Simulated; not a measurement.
Method: DFT PBE, scalar-relativistic, plane waves, PAW. Cutoff 420 eV, Γ-centred meshes of about 0.25 Å⁻¹ or finer for metals and 0.3 Å⁻¹ for insulators (2π included), Gaussian smearing. No spin polarisation.

These are static total energies at zero pressure.

Compare these two cells of BeZn3Te, each relaxed at this level.

A.

```
CELL_PARAMETERS angstrom
7.29235 0.00000 0.00000
-3.64617 6.31536 0.00000
0.00000 0.00000 4.16660
ATOMIC_POSITIONS crystal
Be 0.00000 0.00000 0.50000
Be 0.00000 0.00000 0.00000
Zn 0.17110 0.82890 0.25000
Zn 0.82890 0.17110 0.75000
Zn 0.34220 0.17110 0.75000
Zn 0.17110 0.34220 0.25000
Zn 0.82890 0.65780 0.75000
Zn 0.65780 0.82890 0.25000
Te 0.33333 0.66667 0.75000
Te 0.66667 0.33333 0.25000
```

B.

```
CELL_PARAMETERS angstrom
3.38165 1.95240 5.35679
-3.38165 1.95240 5.35679
0.00000 -3.90479 5.35679
ATOMIC_POSITIONS crystal
Be 0.68955 0.68955 0.68955
Be 0.31045 0.31045 0.31045
Zn 0.23492 0.70141 0.23492
Zn 0.23492 0.23492 0.70141
Zn 0.70141 0.23492 0.23492
Zn 0.76508 0.29859 0.76508
Zn 0.29859 0.76508 0.76508
Zn 0.76508 0.76508 0.29859
Te 0.16280 0.16280 0.16280
Te 0.83720 0.83720 0.83720
```

Question: Which would you expect to be lower, and how large is the difference?

Answer: A is lower, by 93 meV/atom. A has space group P6_3/mmc (No. 194), 19.2 Å³/atom and no gap on its mesh; B has space group R-3m (No. 166), 21.2 Å³/atom and no gap. Counting Be or Zn atoms around Te (for each partner element, those within 1.25 times its shortest distance or 1.15 times the sum of covalent radii, where it is the nearest in units of that sum or under 1.3; a plus sign parts groups by distance over the sum of covalent radii), A has Te 6+6 and B has Te 4. The denser one is the lower, and pressure would at first widen the difference. Even the lower one lies +0.14 eV/atom against the reference forms of the elements (uncorrected), so neither is stable at this level. In A, Be is surrounded by 2 Be at 2.08 Å and 6 Zn at 2.40 Å; Zn has 2 Be at 2.40 Å and 2 Te at 2.92 Å; Te has 6 Zn at 2.92 Å and 6 Zn at 3.65 Å. In B, Be is surrounded by 3 Zn at 2.23 Å and 1 Te at 2.37 Å; Zn has 1 Be at 2.23 Å and 1 Te at 2.69 Å; Te has 1 Be at 2.37 Å and 3 Zn at 2.69 Å. Both come from trial cells of a structure search, whose lowest cell (P4/nmm, 21.4 Å³/atom) lies 84 meV/atom below the lower of the two.

Spin–orbit coupling, which can matter for Te, is left out. Cells relaxed within their symmetry can be saddle points. Some types were kept out of the candidates beforehand, so the set may lack a known form.

Timing: 3 of the runs behind this (PBE cell relaxation; inputs of 10 atoms) took 72 to 89 s of wall time each, on one thread of AMD EPYC 9R45 (Zen 5). Launch command: `dft run input.yaml --threads 1 --pin off --max-ram 2560MiB --backend cpu --events-out ev --progress --plain --runs-dir out`. The hosts were shared with other jobs. The program was a development build.
